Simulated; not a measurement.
input.yaml

```yaml
crystal:
  lattice:
    - [3.2466753431, 0.0, 0.0]
    - [-1.6233376715, 2.8117033249, 0.0]
    - [0.0, 0.0, 5.1405900605]
  atoms:
    - { symbol: Hf, position: [0.3333333333, 0.6666666667, 0.25] }
    - { symbol: Hf, position: [0.6666666667, 0.3333333333, 0.75] }
hamiltonian:
  xc: pbe
  pseudopotentials:
    kind: paw
    paw:
      Hf: "pseudopotentials/Hf.paw"
basis:
  ecutwfc: 420
  fft_grid_basis: typed
kpoints:
  mp_grid: { grid: [19, 19, 10], shift: [0, 0, 0] }
magnetization:
  spin_polarized: false
scf:
  occupations: { method: fermi_dirac, width: 0.1 }
output:
  stress: true
```

Output

```
Engine: dft, x86_64-unknown-linux-gnu
Pseudopotentials: kind: paw
Pseudopotential: Hf, paw, valence charge 26, recommended cutoff 420 eV (normal) 
Functional definition: PBE
  parameter kappa = 0.804
  parameter beta = 0.06672455060314922
  exchange = pbe_x(kappa = kappa, mu = beta*pi^2/3)
  correlation = pbe_c(beta = beta)
Crystal: 2 atoms, lattice volume = 46.927 Å³
Basis set: ecut = 420 eV, 929 PW (Γ)
Bands: 32, of which v1, the nominal top of the filled ones, is band 26 counted from 1 (25 counted from 0)
Symmetry: 24 space group operations
Space group: P63/mmc (ITA 194), of the structure as read, at distance tolerance 3.6e-5 Å
k-points: 240 of 3610
Non-local potential: Hf, projectors of the file, l = 0: 3, l = 1: 2, l = 2: 2, l = 3: 3
PAW form: soft (Blöchl's): semilocal exchange-correlation on the pseudo side does not see the compensation charge
PAW one-centre angular grid: Hf, 590 points (default); XC on 64 Gauss nodes
Initial density: superposition of atomic densities (neutral atoms: chi_scale 0, normalization atom), corrected by the library's trained network
Initial wavefunctions: pseudopotential atomic-orbital guess
Functional: x = pbe(κ = 0.804, μ = 0.2195149727645171), c = pbe(β = 0.06672455060314922)
SCF iter   1: F=—  HF=-31442.726941 eV  |F-HF|=—  |Δ(HF+E_count)|=         —  Δρ=2.96e-3  dr2=2.43e-3  ethr=1.77e-3  ⟨swp⟩=4.2  Hψ=25101  notcnv=0
SCF iter   2: F=—  HF=-31442.727327 eV  |F-HF|=—  |Δ(HF+E_count)|=   3.86e-4  Δρ=1.88e-3  dr2=1.11e-3  ethr=4.67e-6  ⟨swp⟩=2.5  Hψ=15014  notcnv=0
SCF iter   3: F=—  HF=-31442.727438 eV  |F-HF|=—  |Δ(HF+E_count)|=   1.11e-4  Δρ=2.61e-4  dr2=2.91e-5  ethr=2.13e-6  ⟨swp⟩=2.0  Hψ=8653  notcnv=0
SCF iter   4: F=—  HF=-31442.727435 eV  |F-HF|=—  |Δ(HF+E_count)|=   3.16e-6  Δρ=8.98e-5  dr2=2.46e-6  ethr=5.59e-8  ⟨swp⟩=2.1  Hψ=13619  notcnv=0
SCF iter   5: F=—  HF=-31442.727435 eV  |F-HF|=—  |Δ(HF+E_count)|=   1.86e-7  Δρ=4.17e-5  dr2=5.97e-7  ethr=4.73e-9  ⟨swp⟩=2.4  Hψ=14953  notcnv=0
SCF iter   6: F=—  HF=-31442.727434 eV  |F-HF|=—  |Δ(HF+E_count)|=   7.40e-7  Δρ=1.44e-5  dr2=7.36e-8  ethr=1.92e-10  ⟨swp⟩=4.4  Hψ=40734  notcnv=0
SCF iter   7: F=-31442.727434 eV  HF=-31442.727434 eV  |F-HF|=5.05e-9  |Δ(HF+E_count)|=   1.19e-8  Δρ=4.35e-6  dr2=1.02e-8  ethr=1.42e-10  ⟨swp⟩=4.7  Hψ=28265  notcnv=0
SCF 1 converged in 7 iterations: F = -31442.727434 eV  dr2 = 1.02e-8
SCF converged after 7 iterations
Free energy (F): -31442.727434 eV
Harris-Foulkes:  -31442.727434 eV  (|F-HF|=5.05e-9)
Internal energy: -31442.669072 eV  (E = F + TS)
E sigma→0 (E₀):  -31442.698253 eV
Entropy (-TS):   -0.058362 eV (-29.181 meV/atom)
Fermi energy:    18.872608 eV
--- Per-component energies (eV) ---
  E_band       = 14.562266
  E_kinetic    = 844.849077
  E_local      = -10395.407839  (includes V_loc(G=0)·N_el)
  E_nonlocal   = -2489.118159
  E_hartree    = 4869.596790
  E_xc         = -598.960900
  E_vxc        = -530.705841  (∫ρ·V_xc dr)
  E_paw        = -13854.753549  (= ΣΔE_a)
  E_vpaw       = 2845.760949  (= ΣTr[D̂ρ^β])
  E_aug_tail   = -0.000003  (compensation charges beyond the density's cutoff)
  E_ewald      = -9818.874489
  E_smearing   = -0.058362  (= −TS)
  E_closure    = 0.000000  (closes the sum)
  Σ components = -31442.727434   (vs F -31442.727434, Δ=0.00e0)
--- Stress (GPa, compression-positive) ---
       -3.918730      -0.000000       0.000000
        0.000000      -3.918730      -0.000000
        0.000000      -0.000000      -4.068293
  P = ⅓ Tr σ = -3.9686 GPa (-39.686 kbar)
```

Time and hardware: the PBE equation of state behind this (2 atoms in its input) needed 23 s of wall time on one thread (processor not recorded). The program was a development build.
